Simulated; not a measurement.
**Ni: settings compared**

Input:

```yaml
crystal:
  lattice:
    - [1.907016, 3.230079, 0.0]
    - [1.907016, -3.230079, 0.0]
    - [0.0, 0.0, -3.814875]
  atoms:
    - { symbol: Ni, position: [0.1549, 0.8451, 0.919] }
    - { symbol: Ni, position: [0.3451, 0.6549, 0.419] }
    - { symbol: Ni, position: [0.8451, 0.1549, 0.081] }
    - { symbol: Ni, position: [0.6549, 0.3451, 0.581] }
  symmetry: { tolerance: 0.0003 }
kpoints:
  mp_grid: { grid: [6, 6, 5], shift: [0, 0, 0] }
magnetization:
  spin_polarized: false
scf:
  occupations: { method: fermi_dirac }
hamiltonian:
  pseudopotentials: { kind: paw }
  xc: pbe
basis:
  ecutwfc: 420
output:
  forces: true
  stress: true
  eigenvalues: true
```

Launch command:

```bash
dft run input.yaml --threads 1 --pin off --max-ram 2560MiB --backend cpu --events-out ev --progress --plain --runs-dir out
```

Origin of the cell: a known structure type with other elements, at an estimated volume, so it need not be a known compound.

The smearing width isn't typed, so it takes its default of 0.1 eV.

Output of this run (shortened):

```
SCF iter   1: F=—  HF=-23356.003266 eV  Δρ=9.43e-3  dr2=1.10e-2  defer=39
SCF iter   2: F=—  HF=-23356.000895 eV  Δρ=3.01e-3  dr2=1.90e-3  defer=42
SCF iter   3: F=—  HF=-23356.000814 eV  Δρ=1.23e-3  dr2=5.62e-4  defer=42
SCF iter   4: F=—  HF=-23356.000774 eV  Δρ=3.55e-4  dr2=4.21e-5  defer=42
SCF iter   5: F=—  HF=-23356.000765 eV  Δρ=1.37e-4  dr2=9.25e-6  defer=42
SCF iter   6: F=—  HF=-23356.000763 eV  Δρ=4.06e-5  dr2=5.12e-7  defer=42
SCF iter   7: F=—  HF=-23356.000763 eV  Δρ=1.78e-5  dr2=1.18e-7
SCF iter   8: F=-23356.000763 eV  HF=-23356.000763 eV  Δρ=7.15e-6  dr2=9.26e-9
SCF 1 converged in 8 iterations: F = -23356.000763 eV  dr2 = 9.26e-9
SCF converged after 8 iterations
Free energy (F): -23356.000763 eV
Harris-Foulkes:  -23356.000763 eV  (|F-HF|=4.85e-9)
Internal energy: -23355.681310 eV  (E = F + TS)
E sigma→0 (E₀):  -23355.841037 eV
Entropy (-TS):   -0.319453 eV (-79.863 meV/atom)
Fermi energy:    16.489876 eV
--- Per-component energies (eV) ---
  E_band       = -1260.689279
  E_kinetic    = 1137.209677
  E_local      = -15082.580505  (includes V_loc(G=0)·N_el)
  E_nonlocal   = 2549.285926
  E_hartree    = 6341.396613
  E_xc         = -339.655000
  E_vxc        = -437.988807  (∫ρ·V_xc dr)
  E_paw        = -6523.550121  (= ΣΔE_a)
  E_vpaw       = -2109.403496  (= ΣTr[D̂ρ^β])
  E_aug_tail   = 0.001898  (compensation charges beyond the density's cutoff)
  E_ewald      = -11437.789798
  E_smearing   = -0.319453  (= −TS)
  Σ components = -23356.000763   (vs F -23356.000763, Δ=0.00e0)
--- Forces (eV/Å), atoms counted from 1 ---
  atom   1  Ni    -0.000000     0.514355    -0.169011
  atom   2  Ni     0.000000    -0.514355    -0.169011
  atom   3  Ni     0.000000    -0.514355     0.169011
  atom   4  Ni     0.000000     0.514355     0.169011
  max |Σ_I F_I| component: 1.11e-16 eV/Å
--- Stress (GPa, compression-positive) ---
       16.341230       0.000000       0.000000
        0.000000      29.545677       0.000000
        0.000000       0.000000      18.680073
  P = ⅓ Tr σ = 21.5223 GPa (215.223 kbar)
```

The same input was run again with these changes:

1. `crystal.symmetry` { tolerance: 0.0003 } → { detect: false }; `hamiltonian.hubbard` default → { sites: [{ species: Ni, l: d, u_eff: 3.0 }], double_counting: fll }
2. `basis.ecutrho_ratio` default → 12
3. `basis.ecutwfc` 420 → "200 eV"; `crystal.symmetry` { tolerance: 0.0003 } → { detect: false }
4. `scf.mixing` default → { algorithm: anderson, beta: 1.0, ndim: 1, preconditioner: none }; `scf.max_iter` default → 50

```tsv
run	end	SCF iterations	P (GPa)	max force component (eV/Å)	gap on mesh (eV)	moment (μB)	ΔE(σ→0) (meV/atom)
base	converged	8	21.52	0.514	none	–	0
1	converged	15	20.39	0.556	none	–	–
2	converged	8	21.52	0.514	none	–	0.00
3	converged	10	17.13	2.214	none	–	14770.78
4	SCF not converged	50	–	–	–	–	–
```

Energies are compared only where functional, datasets, charge and starting cell are the same.

Not properties of the system: run 3 (too coarse or loose: `basis.ecutwfc` = "200 eV").

Caveats of the base run: no spin polarisation, so a magnetic state may lie lower; the k mesh is coarse if the cell is a metal.

Run 3: the cutoff lies below the datasets' advice.

The base run took 4.7 s of wall time on 1 CPU thread(s) of a shared host, from the program's own first density.
